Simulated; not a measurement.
# Surface calculation: rocksalt TePb (100), 3 layers

The slab is cut from the rocksalt crystal, which needn't be the stable phase, as relaxed on PAW files (34.85 Å³/atom), with 16 Å of vacuum and a dipole correction:

```
CELL_PARAMETERS angstrom
4.61947 0.00000 0.00000
0.00000 4.61947 0.00000
0.00000 0.00000 22.53290
ATOMIC_POSITIONS crystal
Pb 0.25000 0.25000 0.35504
Te 0.75000 0.75000 0.35504
Pb 0.75000 0.75000 0.50000
Te 0.25000 0.25000 0.50000
Pb 0.25000 0.25000 0.64496
Te 0.75000 0.75000 0.64496
```

Level of theory: DFT with r²SCAN, scalar-relativistic, in the program; a Γ-centred 7×7×1 k mesh, Fermi–Dirac smearing of 0.02 eV, no spin polarisation. LAPW: all electrons, basis error target 1 meV/atom; PAW: frozen-core files, cutoff 500 eV.

The bulk energy comes from a cell in the slab's orientation on a 7×7×5 mesh. The surface energy is (E(slab) − N·E(bulk))/2A at zero smearing, the mean of both faces; thin slabs carry quantum-size effects.

Spin–orbit coupling is left out, which matters for the heavy atoms. The PAW files were made under PBE.

Problem. As cut, the LAPW slab lies 0.739 eV above 6 atoms of bulk. What surface energy is that?

Solution. Over two faces of 21.34 Å² it is 17.3 meV/Å², and times 16.02 J/m² per eV/Å² that gives γ = 0.278 J/m².

Problem. What do relaxation and the other method give?

Solution. 

```json
{"method": "LAPW", "γ as cut (J/m²)": "0.278", "γ relaxed (J/m²)": "0.251"}
{"method": "PAW", "γ as cut (J/m²)": "0.278", "γ relaxed (J/m²)": "0.251"}
```

Problem. How do the spacings between the planes relax?

Solution. From the bottom face up: d12 -3.0 % of 3.266 Å, d23 -3.0 % of 3.266 Å. The outer plane rumples by 0.114 Å.

Problem. Where do the band edges lie?

Solution. On the k mesh: gap 1.35 eV, valence top 4.85 eV below the vacuum level.

Problem. A field of 0.3 V/Å is applied along the normal, atoms held. What follows?

Solution. LAPW finds an induced dipole of 0.3249 e·Å a cell (PAW 0.3250), that is 9.18 Å for 4πα over the area, against 6.45 Å between the outer atoms.

Problem. A 4f core hole is made on one atom of each kind in every 1×1 cell (PAW hole dataset, neutral cell, valence without spin). What does it cost by layer?

Solution. layer 1 139.76 eV, layer 2 139.69 eV. Shifts between layers mean more than the absolute values, and a whole layer of holes screens otherwise than one hole.

Timing: 9 timed runs behind this (inputs of 4 to 6 atoms) needed 5.7 s to 1.7 min of wall time each (median 47 s), on 2 threads of Intel Xeon 6975P-C (Granite Rapids). Launch command: `dft run input.yaml --threads 2 --pin off --max-ram 4096MiB --backend cpu --events-out ev --progress --plain --runs-dir out`. The hosts were shared with other jobs. The program was a development build.
